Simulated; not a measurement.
Crystal: VSe.

```xyz
4
Lattice="3.3195 3.3195 0.0000 -3.3195 3.3195 0.0000 0.0000 0.0000 3.3195" Properties=species:S:1:pos:R:3 pbc="T T T"
V     0.0000    0.0000    0.0000
V     0.0000    3.3195    0.0000
Se    1.6598    1.6598    1.6598
Se   -1.6598    1.6598    1.6598
```

The cell comes from a database or a generator and needn't be the stable form of this composition.

The cell isn't the ideal one: another cell of the same crystal, with 4 atoms.

Base run:

```yaml
Program: an electronic-structure code
Functional: PBE
Potentials_or_basis: built-in PAW
Cutoff: "420 eV (not typed: the program's choice for these potentials)"
k_mesh: 4 × 4 × 6
Occupations: gaussian, width 0.05 eV
Spin: collinear spin, ferrimagnetic start
Starting_moments: "[2.0, -1.0, 0.0, 0.0] μB"
Hubbard_terms: V d U = 2 eV
```

Its results: band gap on the k mesh none (metal or under the smearing width); pressure -2.8 GPa; net moment 0.18 μB per cell; site moments V +2.77, -2.65; Se +0.02, -0.01 μB.

Q: The run is repeated on the same cell with these changes: hubbard terms from V d U = 2 eV to V d U = 4 eV. What comes out?

A: Band gap on the k mesh none (metal or under the smearing width); pressure 5.4 GPa; net moment 0.04 μB per cell; site moments V +2.69, -2.67; Se -0.01, +0.01 μB.

Caveats: the magnetic or orbital state may not be the lowest.

Cost: of two timed runs behind this (PBE+U single point; inputs of 4 atoms), the shorter took 2.9 min of wall time and the longer 5.1 min, on 2 threads of Intel Xeon at 2.7 GHz. Launch command: `dft run input.yaml --threads 2 --pin off --max-ram 5632MiB --backend cpu --events-out ev --progress --plain --runs-dir out`. The hosts were shared, so the times are rough. The program was a development build.
